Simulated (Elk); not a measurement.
## Au (fcc type) with the speed of light scaled

```xyz
1
Lattice="0.0000 2.0782 2.0782 2.0782 0.0000 2.0782 2.0782 2.0782 0.0000" Properties=species:S:1:pos:R:3 pbc="T T T"
Au    0.0000    0.0000    0.0000
```

The cell is held at a set volume and isn't relaxed, so it needn't be at zero pressure.

All numbers are PBE results (with spin–orbit coupling) from Elk 11.2.3 (with local patches), with a Γ-centred 16×16×16 k mesh, Fermi–Dirac smearing of 0.082 eV, R·Kmax = 7.5, lmax = 8, sphere radii Au 2.56 bohr, no spin polarisation. Methods: all-electron APW+lo with Dirac cores.

Elk adds spin–orbit coupling in a second variation, which leaves splittings of heavy p states low (gaps of thallium halides came out 0.2 eV above those of Dirac's equation). Elk's basis wasn't converged run by run.

The speed of light is multiplied by the factor in the first column at a fixed cell: 100 is the non-relativistic limit, and factors under 1 make relativity stronger than in nature. Core levels are depths below the Fermi level (valence top where gapped); d and s states are counted within 12 eV under the Fermi level.

```tsv
c/c0	N(EF), interpolated DOS (states/eV/atom)	Au 5s (eV)	Au 4p splitting (eV)	centre of filled d (eV)	filled s in the sphere (e)	sphere electrons − Z, Au
1	0.31	105.5	97.17	-3.91	0.52	-1.452
1.5	0.26	90.7	37.03	?	0.41	?
3	0.26	83.7	8.52	-4.99	0.37	-1.406
100	0.26	81.6	0.01	?	0.36	-1.400
```

Task: Give the missing entry: row "100", column "centre of filled d (eV)".

Result: -5.15.

Task: Fill in "centre of filled d (eV)" for the row "1.5".

Result: -4.53.

Task: Fill in "sphere electrons − Z, Au" for the row "1.5".

Result: -1.424.

Task: How does the Au 4p splitting scale with c?

Result: From c/c0 = 1 to 3 it falls from 97.17 to 8.52 eV, a power of c^-2.22. First-order theory gives c^−2; the excess comes from higher orders in (Z/c)², which pull the p1/2 state in.

Cost: 4 timed runs behind this needed 1.8 to 1.9 min of wall time each, on one thread of Arm Neoverse V2. Launch command: `OMP_NUM_THREADS=1 elk`. The hosts were shared with other jobs, which can slow a run.
